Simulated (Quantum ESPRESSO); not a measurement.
# TiSe (F-43m) in Quantum ESPRESSO: single point with PBE

Aim: the single point of TiSe with PBE.

All numbers are computed with Quantum ESPRESSO 7.5; they aren't measurements. Logs are shortened: lines on timing, memory, paths and dates and some standing lists are left out, and cuts for length are marked.

### Step 1. The structure

It takes space group F-43m (No. 216, cubic). Conventional cell: a = 6.206 Å, b = 6.206 Å, c = 6.206 Å, α = 90.00°, β = 90.00°, γ = 90.00°. Ti (site symmetry -43m) is surrounded by 4 Se at 2.69 Å. Se (site symmetry -43m) has 4 Ti at 2.69 Å as nearest neighbours.

The cell comes from a database or a generator and needn't be the stable form of this composition.

### Step 2. Single point, PBE

Contents of run.py:

```python
import numpy as np
from ase.calculators.espresso import Espresso, EspressoProfile
import spglib
from ase import Atoms
from ase.io import read

atoms = read('TiSe.cif')
cell, pos, num = spglib.standardize_cell((atoms.cell[:], atoms.get_scaled_positions(), atoms.numbers), to_primitive=True, symprec=1e-4)
atoms = Atoms(numbers=num, cell=cell, scaled_positions=pos, pbc=True)

input_data = {
    'control': {'calculation': 'scf', 'prefix': 'pwscf', 'outdir': './tmp', 'tprnfor': True, 'tstress': True, 'disk_io': 'nowf'},
    'system': {'ecutwfc': 55.0, 'ecutrho': 440.0, 'nbnd': 15, 'occupations': 'smearing', 'smearing': 'fd', 'degauss': 0.00367493},
    'electrons': {'conv_thr': 4e-10, 'electron_maxstep': 120, 'mixing_beta': 0.5},
}
pseudopotentials = {'Ti': 'ti_pbe_v1.4.uspp.F.UPF', 'Se': 'Se_pbe_v1.uspp.F.UPF'}
profile = EspressoProfile(command='pw.x', pseudo_dir='pseudo')
dft = Espresso(profile=profile, input_data=input_data, pseudopotentials=pseudopotentials, kpts=(8, 8, 8), koffset=(0, 0, 0))
atoms.calc = dft

print(f'energy {atoms.get_potential_energy():.8f} eV')
print('forces (eV/A)')
print(np.round(atoms.get_forces(), 6))
print('stress (eV/A^3, Voigt)')
print(np.round(atoms.get_stress(), 8))
print(f'Fermi level {dft.get_fermi_level():.4f} eV')
```

Contents of TiSe.cif:

```cif
data_TiSe
_cell_length_a 6.20600730
_cell_length_b 6.20600730
_cell_length_c 6.20600730
_cell_angle_alpha 90.00000000
_cell_angle_beta 90.00000000
_cell_angle_gamma 90.00000000
_space_group_name_H-M_alt 'F-43m'
_space_group_name_Hall 'F -4 2 3'
_space_group_IT_number 216
loop_
_space_group_symop_operation_xyz
'x,y,z'
'y,-x,-z'
'-x,-y,z'
'-y,x,-z'
'x,-y,-z'
'y,x,z'
'-x,y,-z'
'-y,-x,z'
'z,x,y'
'-z,y,-x'
'z,-x,-y'
'-z,-y,x'
'-z,x,-y'
'z,y,x'
'-z,-x,y'
'z,-y,-x'
'y,z,x'
'-x,-z,y'
'-y,z,-x'
'x,-z,-y'
'-y,-z,x'
'x,z,y'
'y,-z,-x'
'-x,z,-y'
'x,y+1/2,z+1/2'
'y,-x+1/2,-z+1/2'
'-x,-y+1/2,z+1/2'
'-y,x+1/2,-z+1/2'
'x,-y+1/2,-z+1/2'
'y,x+1/2,z+1/2'
'-x,y+1/2,-z+1/2'
'-y,-x+1/2,z+1/2'
'z,x+1/2,y+1/2'
'-z,y+1/2,-x+1/2'
'z,-x+1/2,-y+1/2'
'-z,-y+1/2,x+1/2'
'-z,x+1/2,-y+1/2'
'z,y+1/2,x+1/2'
'-z,-x+1/2,y+1/2'
'z,-y+1/2,-x+1/2'
'y,z+1/2,x+1/2'
'-x,-z+1/2,y+1/2'
'-y,z+1/2,-x+1/2'
'x,-z+1/2,-y+1/2'
'-y,-z+1/2,x+1/2'
'x,z+1/2,y+1/2'
'y,-z+1/2,-x+1/2'
'-x,z+1/2,-y+1/2'
'x+1/2,y,z+1/2'
'y+1/2,-x,-z+1/2'
'-x+1/2,-y,z+1/2'
'-y+1/2,x,-z+1/2'
'x+1/2,-y,-z+1/2'
'y+1/2,x,z+1/2'
'-x+1/2,y,-z+1/2'
'-y+1/2,-x,z+1/2'
'z+1/2,x,y+1/2'
'-z+1/2,y,-x+1/2'
'z+1/2,-x,-y+1/2'
'-z+1/2,-y,x+1/2'
'-z+1/2,x,-y+1/2'
'z+1/2,y,x+1/2'
'-z+1/2,-x,y+1/2'
'z+1/2,-y,-x+1/2'
'y+1/2,z,x+1/2'
'-x+1/2,-z,y+1/2'
'-y+1/2,z,-x+1/2'
'x+1/2,-z,-y+1/2'
'-y+1/2,-z,x+1/2'
'x+1/2,z,y+1/2'
'y+1/2,-z,-x+1/2'
'-x+1/2,z,-y+1/2'
'x+1/2,y+1/2,z'
'y+1/2,-x+1/2,-z'
'-x+1/2,-y+1/2,z'
'-y+1/2,x+1/2,-z'
'x+1/2,-y+1/2,-z'
'y+1/2,x+1/2,z'
'-x+1/2,y+1/2,-z'
'-y+1/2,-x+1/2,z'
'z+1/2,x+1/2,y'
'-z+1/2,y+1/2,-x'
'z+1/2,-x+1/2,-y'
'-z+1/2,-y+1/2,x'
'-z+1/2,x+1/2,-y'
'z+1/2,y+1/2,x'
'-z+1/2,-x+1/2,y'
'z+1/2,-y+1/2,-x'
'y+1/2,z+1/2,x'
'-x+1/2,-z+1/2,y'
'-y+1/2,z+1/2,-x'
'x+1/2,-z+1/2,-y'
'-y+1/2,-z+1/2,x'
'x+1/2,z+1/2,y'
'y+1/2,-z+1/2,-x'
'-x+1/2,z+1/2,-y'
loop_
_atom_site_label
_atom_site_type_symbol
_atom_site_symmetry_multiplicity
_atom_site_Wyckoff_symbol
_atom_site_fract_x
_atom_site_fract_y
_atom_site_fract_z
_atom_site_occupancy
Ti1 Ti 4 a 0.0000000000 0.0000000000 0.0000000000 1
Se1 Se 4 d 0.2500000000 0.2500000000 0.7500000000 1
```

Potentials or basis: SSSP 1.3 efficiency PBE.

Started as:

```console
$ OMP_NUM_THREADS=1 python run.py
```

Log:

```text
energy -2216.45607313 eV
forces (eV/A)
[[0. 0. 0.]
 [0. 0. 0.]]
stress (eV/A^3, Voigt)
[ 0.06164969  0.06164969  0.06164969  0.         -0.         -0.        ]
Fermi level 6.1062 eV
```

espresso.pwi:

```text
&CONTROL
   calculation      = 'scf'
   tstress          = .true.
   tprnfor          = .true.
   outdir           = './tmp'
   prefix           = 'pwscf'
   disk_io          = 'nowf'
   pseudo_dir       = 'pseudo'
/
&SYSTEM
   nbnd             = 15
   ecutwfc          = 55.0
   ecutrho          = 440.0
   occupations      = 'smearing'
   degauss          = 0.00367493
   smearing         = 'fd'
   ntyp             = 2
   nat              = 2
   ibrav            = 0
/
&ELECTRONS
   electron_maxstep = 120
   conv_thr         = 4e-10
   mixing_beta      = 0.5
/
&IONS
/
&CELL
/
&FCP
/
&RISM
/
ATOMIC_SPECIES
Ti 47.867 ti_pbe_v1.4.uspp.F.UPF
Se 78.971 Se_pbe_v1.uspp.F.UPF

K_POINTS automatic
8 8 8  0 0 0

CELL_PARAMETERS angstrom
0.00000000000000 3.10300365000000 3.10300365000000
3.10300365000000 0.00000000000000 3.10300365000000
3.10300365000000 3.10300365000000 0.00000000000000

ATOMIC_POSITIONS angstrom
Ti 0.0000000000 0.0000000000 0.0000000000  
Se 4.6545054750 4.6545054750 4.6545054750
```

espresso.pwo:

```text
This program is part of the open-source Quantum ESPRESSO suite
     for quantum simulation of materials; please cite
         "P. Giannozzi et al., J. Phys.:Condens. Matter 21 395502 (2009);
         "P. Giannozzi et al., J. Phys.:Condens. Matter 29 465901 (2017);
         "P. Giannozzi et al., J. Chem. Phys. 152 154105 (2020);
     in publications or presentations arising from this work. More details at

Warning: card &CELL ignored
Warning: card &FCP ignored
Warning: card &RISM ignored

     Message from routine setup:
     using ibrav=0 with symmetry is DISCOURAGED, use correct ibrav instead

     G-vector sticks info
     --------------------
     sticks:   dense  smooth     PW     G-vecs:    dense   smooth      PW
     Sum        2077    1039    313                62847    22219    3695

     Using Slab Decomposition

     bravais-lattice index     =            0
     lattice parameter (alat)  =       8.2927  a.u.
     unit-cell volume          =     403.2491 (a.u.)^3
     number of atoms/cell      =            2
     number of atomic types    =            2
     number of electrons       =        18.00
     number of Kohn-Sham states=           15
     kinetic-energy cutoff     =      55.0000  Ry
     charge density cutoff     =     440.0000  Ry
     scf convergence threshold =      4.0E-10
     mixing beta               =       0.5000
     number of iterations used =            8  plain     mixing
     Exchange-correlation= SLA  PW   PBE  PBE
                           (   1   4   3   4   0   0   0)

     celldm(1)=   8.292704  celldm(2)=   0.000000  celldm(3)=   0.000000
     celldm(4)=   0.000000  celldm(5)=   0.000000  celldm(6)=   0.000000

     crystal axes: (cart. coord. in units of alat)
               a(1) = (   0.000000   0.707107   0.707107 )
               a(2) = (   0.707107   0.000000   0.707107 )
               a(3) = (   0.707107   0.707107   0.000000 )

     reciprocal axes: (cart. coord. in units 2 pi/alat)
               b(1) = ( -0.707107  0.707107  0.707107 )
               b(2) = (  0.707107 -0.707107  0.707107 )
               b(3) = (  0.707107  0.707107 -0.707107 )

     PseudoPot. # 1 for Ti read from file:
     ti_pbe_v1.4.uspp.F.UPF
     Pseudo is Ultrasoft + core correction, Zval = 12.0
     Generated by new atomic code, or converted to UPF format
     Using radial grid of  851 points,  6 beta functions with:
                l(1) =   0
                l(2) =   0
                l(3) =   1
                l(4) =   1
                l(5) =   2
                l(6) =   2
     Q(r) pseudized with  6 coefficients,  rinner =    1.000   1.000   1.000
                                                       1.000   1.000

     PseudoPot. # 2 for Se read from file:
     Se_pbe_v1.uspp.F.UPF
     Pseudo is Ultrasoft + core correction, Zval =  6.0
     Generated by new atomic code, or converted to UPF format
     Using radial grid of  877 points,  6 beta functions with:
                l(1) =   0
                l(2) =   0
                l(3) =   1
                l(4) =   1
                l(5) =   2
                l(6) =   2
     Q(r) pseudized with  8 coefficients,  rinner =    1.300   1.300   1.300
                                                       1.300   1.300

     atomic species   valence    mass     pseudopotential
     Ti               12.00    47.86700     Ti( 1.00)
     Se                6.00    78.97100     Se( 1.00)

     24 Sym. Ops. (no inversion) found

   Cartesian axes

     site n.     atom                  positions (alat units)
         1        Ti     tau(   1) = (   0.0000000   0.0000000   0.0000000  )
         2        Se     tau(   2) = (   1.0606602   1.0606602   1.0606602  )

     number of k points=    29  Fermi-Dirac smearing, width (Ry)=  0.0037
                       cart. coord. in units 2pi/alat
        k(    1) = (   0.0000000   0.0000000   0.0000000), wk =   0.0039062
        k(    2) = (   0.0883883   0.0883883  -0.0883883), wk =   0.0312500
        k(    3) = (   0.1767767   0.1767767  -0.1767767), wk =   0.0312500
        k(    4) = (   0.2651650   0.2651650  -0.2651650), wk =   0.0312500
        k(    5) = (  -0.3535534  -0.3535534   0.3535534), wk =   0.0156250
        k(    6) = (   0.1767767   0.0000000   0.0000000), wk =   0.0234375
[... 21 lines left out ...]
        k(   28) = (  -0.7071068   0.1767767  -0.0000000), wk =   0.0468750
        k(   29) = (  -0.7071068   0.3535534   0.0000000), wk =   0.0234375

     Dense  grid:    62847 G-vectors     FFT dimensions: (  60,  60,  60)

     Smooth grid:    22219 G-vectors     FFT dimensions: (  40,  40,  40)

     Check: negative core charge=   -0.000002

     Initial potential from superposition of free atoms

     starting charge      16.9999, renormalised to      18.0000

     negative rho (up, down):  1.525E-03 0.000E+00
     Starting wfcs are   14 randomized atomic wfcs +    1 random wfcs

     Self-consistent Calculation

     iteration #  1     ecut=    55.00 Ry     beta= 0.50
     Davidson diagonalization with overlap
     ethr =  1.00E-02,  avg # of iterations =  4.3

     negative rho (up, down):  1.425E-03 0.000E+00

     total energy              =    -162.81543408 Ry
     estimated scf accuracy    <       0.21685735 Ry

     iteration #  2     ecut=    55.00 Ry     beta= 0.50
     Davidson diagonalization with overlap
     ethr =  1.20E-03,  avg # of iterations =  3.5
[... 78 lines left out ...]
     iteration # 11     ecut=    55.00 Ry     beta= 0.50
     Davidson diagonalization with overlap
     ethr =  2.26E-12,  avg # of iterations =  2.0

     negative rho (up, down):  2.907E-04 0.000E+00

     End of self-consistent calculation

          k = 0.0000 0.0000 0.0000 (  2733 PWs)   bands (ev):

   -51.7997 -28.0546 -28.0546 -28.0546  -7.7784   2.4970   2.4970   2.4970
     6.1956   6.1956   6.3801   8.3495   8.3495   8.3495  11.8423

          k = 0.0884 0.0884-0.0884 (  2755 PWs)   bands (ev):

   -51.7996 -28.0561 -28.0548 -28.0548  -7.7304   2.2243   2.5161   2.5161
     6.1692   6.1692   6.7913   8.0898   8.2474   8.2474  11.6009
[... 83 lines left out ...]
   -51.7991 -28.0644 -28.0585 -28.0579  -7.3424   1.2837   2.4528   2.6106
     5.5168   6.2818   6.4686   6.8834   6.9390   9.5999  11.2024

          k = 0.0000-0.5303 0.5303 (  2784 PWs)   bands (ev):

   -51.7991 -28.0638 -28.0598 -28.0575  -7.3344   1.4988   2.0771   2.6281
     5.5335   6.3033   6.3106   6.9523   7.0898  10.0468  11.4910

          k =-0.7071 0.0000 0.0000 (  2778 PWs)   bands (ev):

   -51.7991 -28.0651 -28.0582 -28.0582  -7.3254   1.1820   2.6125   2.6125
     5.4858   6.2850   6.5581   6.7319   6.7319   9.4380  11.0577

          k = 0.3536 0.1768 0.0000 (  2771 PWs)   bands (ev):

   -51.7993 -28.0609 -28.0570 -28.0560  -7.5224   1.5897   2.4197   2.5832
     5.8880   6.3493   6.8933   7.2370   7.7670   9.0015  11.2674

          k =-0.2652-0.4419 0.6187 (  2776 PWs)   bands (ev):
[... 16 lines left out ...]
   -51.7991 -28.0636 -28.0595 -28.0577  -7.3414   1.5467   2.0630   2.5810
     5.5747   6.1152   6.4644   6.8915   7.2443  10.3632  11.4828

          k = 0.0000-0.3536 0.5303 (  2764 PWs)   bands (ev):

   -51.7991 -28.0632 -28.0598 -28.0573  -7.3581   1.6702   1.9106   2.5995
     5.6897   6.0879   6.4969   6.8955   7.3650  10.7775  10.9691

          k =-0.7071 0.1768-0.0000 (  2794 PWs)   bands (ev):

   -51.7991 -28.0644 -28.0589 -28.0582  -7.3250   1.3506   2.3478   2.5725
     5.4793   6.1293   6.5081   6.7742   7.0715   9.9023  11.3552

          k =-0.7071 0.3536 0.0000 (  2780 PWs)   bands (ev):

   -51.7991 -28.0634 -28.0599 -28.0582  -7.3247   1.7802   1.8275   2.5340
     5.4740   6.0434   6.5059   6.8094   7.2824  10.8761  11.9004

     the Fermi energy is     6.1062 ev

!    total energy              =    -162.90653089 Ry
     estimated scf accuracy    <          2.3E-11 Ry
     smearing contrib. (-TS)   =      -0.00360009 Ry
     internal energy E=F+TS    =    -162.90293080 Ry

     The total energy is F=E-TS. E is the sum of the following terms:
     one-electron contribution =     -76.51813450 Ry
     hartree contribution      =      41.43430212 Ry
     xc contribution           =     -47.60237793 Ry
     ewald contribution        =     -80.21672050 Ry

     convergence has been achieved in  11 iterations

     negative rho (up, down):  2.907E-04 0.000E+00

     Forces acting on atoms (cartesian axes, Ry/au):

     atom    1 type  1   force =     0.00000000    0.00000000    0.00000000
     atom    2 type  2   force =     0.00000000    0.00000000    0.00000000

     Total force =     0.000000     Total SCF correction =     0.000000

     Computing stress (Cartesian axis) and pressure

     negative rho (up, down):  2.907E-04 0.000E+00
          total   stress  (Ry/bohr**3)                   (kbar)     P=      -98.77
  -0.00067145   0.00000000   0.00000000          -98.77        0.00        0.00
  -0.00000000  -0.00067145  -0.00000000           -0.00      -98.77       -0.00
   0.00000000  -0.00000000  -0.00067145            0.00       -0.00      -98.77

=------------------------------------------------------------------------------=
   JOB DONE.
=------------------------------------------------------------------------------=
```

Wall time 38 s (1 thread of Arm Neoverse V1, shared host); peak memory 0.27 GiB.

What came out:

* Free energy: -2216.4563 eV
* Pressure: -9.9 GPa
* Band gap on the k mesh: none (metal or under the smearing width)

Levels at points of the mesh, in eV from the Fermi level:
| k point | band 6 | band 7 | band 8 | band 9 | band 10 | band 11 | band 12 | band 13 |
| --- | --- | --- | --- | --- | --- | --- | --- | --- |
| (0.00, 0.00, 0.00) | -3.61 | -3.61 | -3.61 | 0.09 | 0.09 | 0.27 | 2.24 | 2.24 |
| (0.00, 0.00, -0.50) | -4.93 | -3.50 | -3.50 | 0.20 | 0.22 | 0.22 | 1.30 | 1.30 |
| (0.00, -0.50, -0.50) | -4.92 | -3.49 | -3.49 | -0.62 | 0.18 | 0.45 | 0.63 | 0.63 |
